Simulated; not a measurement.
Calculation for Zn (hcp type): DFT, PBEsol, all-electron LAPW, scalar-relativistic. This run: ground state by LAPW.

The cell is held at a set volume and isn't relaxed, so it needn't be at zero pressure.

Command: `dft run input.yaml --threads 1 --pin off --max-ram 2560MiB --backend cpu --events-out ev --progress --plain --runs-dir out` It took 5.5 s on 1 thread of Intel(R) Xeon(R) 6975P-C (Granite Rapids), on a shared host, peak memory 0.35 GiB.

```yaml
crystal:
  lattice:
    - [2.7850770257, 0.0, 0.0]
    - [-1.3925385129, 2.4119474558, 0.0]
    - [0.0, 0.0, 4.5118247817]
  atoms:
    - { symbol: Zn, position: [0.333333333, 0.666666667, 0.25] }
    - { symbol: Zn, position: [0.666666667, 0.333333333, 0.75] }
kpoints:
  mp_grid: { grid: [11, 11, 6] }
scf:
  occupations: { method: fermi_dirac, width: 0.0816 }
hamiltonian:
  xc: pbesol
  pseudopotentials: { kind: all_electron, lapw: { basis_error: 0.001 } }
output:
  forces: true
  stress: true
  eigenvalues: true
```

Output:

```
LAPW: plane waves up to 7.960 Å⁻¹, error target 1.0e-3 eV per atom; small_component_spin mean_spin; Zn in spheres of 1.385 Å, 20 of its electrons in bands, Dirac shells [] (how accurate: hamiltonian.pseudopotentials.lapw.basis_error, Limitations)
Engine: dft
Pseudopotentials: kind: all_electron
Pseudopotential: Zn, LAPW, valence charge 20, lapw/all_electron/scalar/gaussian/Zn, Koelling and Harmon's equation, gaussian nucleus
Functional definition: PBEsol
  exchange = pbesol_x
  correlation = pbesol_c
Crystal: 2 atoms, lattice volume = 30.308 Å³
Basis set: ecut = 241.3982796111187 eV, 263 PW (Γ), exchange–correlation at level 2
Bands: 24, of which v1, the nominal top of the filled ones, is band 20 counted from 1 (19 counted from 0)
Symmetry: 24 space group operations
Space group: P63/mmc (ITA 194), of the structure as read, at distance tolerance 3.1e-5 Å
k-points: 64 of 726
Non-local potential: Zn, projectors of the file, none
Initial density: superposition of atomic densities (chi_scale 0.1, normalization cell)
Initial wavefunctions: plane waves of lowest kinetic energy (no species holds an atomic orbital)
Functional: x = pbesol(κ = 0.804, μ = 0.12345679012345678), c = pbesol(β = 0.046)
iter 1 solved again at ethr=1.11e-4 eV; its pass at ethr=1.00e-1 eV (dr2=4.43e-2 eV) is discarded
SCF iter   1: F=—  HF=-97670.045173 eV  |F-HF|=—  |Δ(HF+E_count)|=         —  Δρ=1.63e-2  dr2=4.46e-2  ethr=1.11e-4  ⟨swp⟩=3.0  Hψ=10431  notcnv=0
preconditioner: auto → none  [insulator: Δε(μ)=0.365 eV  Ē_g=12.179 eV  σ=0.082 eV  W_gap=0.54  n_scr=10 (ndim 8)  ℏωp=33.0 eV  f_vac=0.000  D(μ)=0.21/eV (n_scr^D=0)  ε∞_Penn≈8.4]
iter 2 solved again at ethr=5.67e-6 eV; its pass at ethr=1.11e-4 eV (dr2=2.27e-3 eV) is discarded
SCF iter   2: F=—  HF=-97669.936862 eV  |F-HF|=—  |Δ(HF+E_count)|=   1.08e-1  Δρ=3.35e-3  dr2=2.27e-3  ethr=5.67e-6  ⟨swp⟩=2.0  Hψ=8389  notcnv=0
SCF iter   3: F=—  HF=-97669.794857 eV  |F-HF|=—  |Δ(HF+E_count)|=   1.42e-1  Δρ=4.87e-3  dr2=4.02e-3  ethr=5.67e-6  ⟨swp⟩=3.0  Hψ=5216  notcnv=0
SCF iter   4: F=—  HF=-97669.789214 eV  |F-HF|=—  |Δ(HF+E_count)|=   5.64e-3  Δρ=7.13e-4  dr2=8.37e-5  ethr=5.67e-6  ⟨swp⟩=2.0  Hψ=4452  notcnv=0
SCF iter   5: F=—  HF=-97669.789217 eV  |F-HF|=—  |Δ(HF+E_count)|=   2.69e-6  Δρ=2.18e-5  dr2=1.13e-7  ethr=2.09e-7  ⟨swp⟩=2.0  Hψ=4452  notcnv=0
SCF iter   6: F=—  HF=-97669.789210 eV  |F-HF|=—  |Δ(HF+E_count)|=   7.03e-6  Δρ=2.06e-6  dr2=1.17e-9  ethr=2.82e-10  ⟨swp⟩=3.0  Hψ=5235  notcnv=0
SCF iter   7: F=-97669.789210 eV  HF=-97669.789210 eV  |F-HF|=2.33e-10  |Δ(HF+E_count)|=   6.45e-8  Δρ=9.46e-8  dr2=1.65e-12  ethr=2.91e-12  ⟨swp⟩=3.0  Hψ=5235  notcnv=0
SCF 1 converged in 7 iterations: F = -97669.789210 eV  dr2 = 1.65e-12
SCF converged after 7 iterations
Free energy (F): -97669.789210 eV
Harris-Foulkes:  -97669.789210 eV  (|F-HF|=2.33e-10)
Internal energy: -97669.783838 eV  (E = F + TS)
E sigma→0 (E₀):  -97669.786524 eV
Entropy (-TS):   -0.005372 eV (-2.686 meV/atom)
Fermi energy:    13.801147 eV
--- Per-component energies (eV) ---
  E_band       = -1085.787022
  E_kinetic    = 99453.186442
  E_xc         = -3822.259257
  E_electrostatic = -193300.711023  (all electrons and nuclei)
  E_smearing   = -0.005372  (= −TS)
  E_closure    = 0.000000  (closes the sum)
  E_atoms      = -97666.664271  (free atoms, spherical and without spin; not in F)
  Σ components = -97669.789210   (vs F -97669.789210, Δ=0.00e0)
  Basis errors (estimates in eV, not in F): energy 2.1e-4 per atom: plane waves 2.0e-4 (1.0e-4 summed), levels above the bands 1.1e-35, relativity 8.0e-9, radial functions 7.0e-6, core shells 7.7e-12; eigenvalues (radial functions only) 1.5e-5; not estimated: angular momenta, meshes, grids; target (lapw.basis_error) 1.0e-3; muffin-tin radii Zn 1.385 Å
--- Forces (eV/Å), atoms counted from 1 ---
  atom   1  Zn    -0.00000000    -0.00000000     0.00000000
  atom   2  Zn     0.00000000     0.00000000     0.00000000
  max |Σ_I F_I| component: 4.63e-18 eV/Å
--- Stress (GPa, compression-positive) ---
       -6.810307      -0.000000       0.000000
        0.000000      -6.810307       0.000000
        0.000000       0.000000      -5.205667
  P = ⅓ Tr σ = -6.2754 GPa (-62.754 kbar)
--- Band table (eV; the first three rows and the last of 64) ---
  k-point 0: bands = ["-112.3897", "-112.3876", "-66.7208", "-66.6983", "-66.6973", "-66.6973", "-66.6936", "-66.6936", "3.3470", "5.4071", "6.1594", "6.1904", "6.1904", "6.2806", "6.2806", "6.3935", "6.3935", "6.7748", "6.7748", "10.8580", "12.4525", "28.4698", "28.4698", "30.4262"]
  k-point 1: bands = ["-112.3896", "-112.3877", "-66.7193", "-66.6998", "-66.6971", "-66.6971", "-66.6938", "-66.6938", "3.5590", "5.4151", "6.1429", "6.1662", "6.1662", "6.2583", "6.2583", "6.4494", "6.4494", "6.7657", "6.7657", "9.1631", "14.5652", "28.6781", "28.6781", "29.0402"]
  k-point 2: bands = ["-112.3892", "-112.3881", "-66.7152", "-66.7040", "-66.6964", "-66.6964", "-66.6945", "-66.6945", "4.1691", "5.3838", "6.1252", "6.1454", "6.1454", "6.2076", "6.2076", "6.5567", "6.5567", "6.7303", "6.7303", "7.3468", "17.6792", "25.0134", "29.2699", "29.2699"]
  k-point 63: bands = ["-112.3872", "-112.3872", "-66.7138", "-66.7138", "-66.7064", "-66.7064", "-66.7009", "-66.7009", "5.7862", "5.7862", "6.0116", "6.0116", "6.2372", "6.2372", "6.4658", "6.4658", "6.7949", "6.7949", "13.5646", "13.5646", "14.6330", "14.6330", "16.6206", "16.6206"]
```

Next run (atom 1 (Zn) replaced by Ga), as changes to the input before:

```diff
   atoms:
-    - { symbol: Zn, position: [0.333333333, 0.666666667, 0.25] }
+    - { symbol: Ga, position: [0.333333333, 0.666666667, 0.25] }
```

Command: `dft run input.yaml --threads 1 --pin off --max-ram 2560MiB --backend cpu --events-out ev --progress --plain --runs-dir out` It took 10 s on 1 thread of Intel(R) Xeon(R) 6975P-C (Granite Rapids), with other jobs on the host, peak memory 0.36 GiB.

Results part of the output:

```
SCF 1 converged in 9 iterations: F = -101694.745734 eV  dr2 = 7.68e-8
SCF converged after 9 iterations
Free energy (F): -101694.745734 eV
Harris-Foulkes:  -101694.745734 eV  (|F-HF|=6.99e-8)
Internal energy: -101694.725007 eV  (E = F + TS)
E sigma→0 (E₀):  -101694.735371 eV
Entropy (-TS):   -0.020727 eV (-10.363 meV/atom)
Fermi energy:    14.720428 eV
--- Per-component energies (eV) ---
  E_band       = -1238.171864
  E_kinetic    = 103624.781496
  E_xc         = -3931.362204
  E_electrostatic = -201388.144299  (all electrons and nuclei)
  E_smearing   = -0.020727  (= −TS)
  E_closure    = 0.000000  (closes the sum)
  E_atoms      = -101690.038263  (free atoms, spherical and without spin; not in F)
  Σ components = -101694.745734   (vs F -101694.745734, Δ=0.00e0)
  Basis errors (estimates in eV, not in F): energy 2.1e-4 per atom: plane waves 2.0e-4 (1.0e-4 summed), levels above the bands 3.4e-37, relativity 4.0e-9, radial functions 4.8e-6, core shells 5.8e-12; eigenvalues (radial functions only) 1.2e-5; not estimated: angular momenta, meshes, grids; target (lapw.basis_error) 1.0e-3; muffin-tin radii Zn 1.390 Å, Ga 1.380 Å
--- Forces (eV/Å), atoms counted from 1 ---
  atom   1  Ga     0.00000000     0.00000000     0.00000000
  atom   2  Zn    -0.00000000     0.00000000     0.00000000
  max |Σ_I F_I| component: 4.63e-18 eV/Å
--- Stress (GPa, compression-positive) ---
        4.309030      -0.000000       0.000000
        0.000000       4.309030       0.000000
        0.000000       0.000000       5.436863
  P = ⅓ Tr σ = 4.6850 GPa (46.850 kbar)
--- Band table (eV; the first three rows and the last of 64) ---
  k-point 0: bands = ["-128.8679", "-111.5861", "-79.7678", "-79.7678", "-79.7663", "-65.9130", "-65.8932", "-65.8932", "-0.5545", "-0.4294", "-0.4294", "-0.2271", "-0.2271", "2.7655", "6.4649", "7.0208", "7.0208", "7.3632", "7.3632", "10.5411", "11.6255", "27.2089", "27.2089", "29.7929", "29.7929"]
  k-point 1: bands = ["-128.8679", "-111.5861", "-79.7678", "-79.7678", "-79.7663", "-65.9130", "-65.8932", "-65.8932", "-0.5513", "-0.4297", "-0.4297", "-0.2273", "-0.2273", "2.9671", "6.4172", "7.0222", "7.0222", "7.3620", "7.3620", "8.7347", "13.8968", "27.3530", "27.3530", "28.3616", "29.9164"]
  k-point 2: bands = ["-128.8679", "-111.5861", "-79.7678", "-79.7678", "-79.7663", "-65.9130", "-65.8932", "-65.8932", "-0.5449", "-0.4302", "-0.4302", "-0.2275", "-0.2275", "3.5366", "6.0709", "7.0250", "7.0250", "7.2383", "7.3595", "7.3595", "17.0240", "24.3589", "27.6942", "27.6942", "30.2396"]
  k-point 63: bands = ["-128.8672", "-111.5847", "-79.7740", "-79.7726", "-79.7655", "-65.9112", "-65.9059", "-65.9029", "-0.4353", "-0.4045", "-0.3756", "-0.2740", "-0.2621", "6.7432", "6.8977", "6.9462", "7.1572", "7.2479", "12.2358", "12.8816", "13.6769", "14.8190", "15.0837", "16.8399", "26.2363"]
```
